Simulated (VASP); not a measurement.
The system is BeB3.

```xyz
4
Lattice="2.9802 0.0000 0.0000 0.0000 2.9802 0.0000 0.0000 0.0000 2.9802" Properties=species:S:1:pos:R:3 pbc="T T T"
Be    0.0000    0.0000    0.0000
B     0.0000    1.4901    1.4901
B     1.4901    1.4901    0.0000
B     1.4901    0.0000    1.4901
```

The cell was built by a generator and needn't be a form met in nature.

The cell isn't the ideal one: species swapped into the CeTl3 type (Pm-3m, No. 221).

- Program: VASP 6.6.1
- Task: relaxation of cell and atoms
- Functional: PBE
- Potentials or basis: VASP PAW PBE potentials, release 64 (Be, B)
- Cutoff: 600 eV
- k mesh: 6 × 6 × 6
- Occupations: gaussian, width 0.1 eV
- Spin: no spin polarisation

At the start: pressure -12.8 GPa; volume 6.62 Å³/atom.

Problem. Where does the relaxation end?

Solution. Over 3 steps the energy falls by 16.8 meV/atom and the volume is 6.22 Å³/atom (-6.0 %); space group Pm-3m (No. 221, to 0.05 Å).

The path:
| step | energy change (eV) | largest force (eV/Å) | pressure (GPa) | volume (Å³) |
| --- | --- | --- | --- | --- |
| 1 | 0.0000 | 0.0000 | -12.81 | 26.47 |
| 2 | -0.0626 | 0.0000 | 3.75 | 24.49 |
| 3 | -0.0671 | 0.0000 | 0.03 | 24.87 |

Final structure:
```
Be B
1.0
     2.91912    0.00000    0.00000
     0.00000    2.91912    0.00000
     0.00000    0.00000    2.91912
Be B
1 3
Direct
  0.00000 0.00000 0.00000
  0.00000 0.50000 0.50000
  0.50000 0.50000 0.00000
  0.50000 0.00000 0.50000
```

Timing: the PBE cell relaxation behind this (4 atoms in its input) took 5.6 s on one MPI rank of Intel Xeon 6975P-C (Granite Rapids). The command was `mpirun -np 1 vasp_std > vasp.out`. The host was shared, so the time is rough.
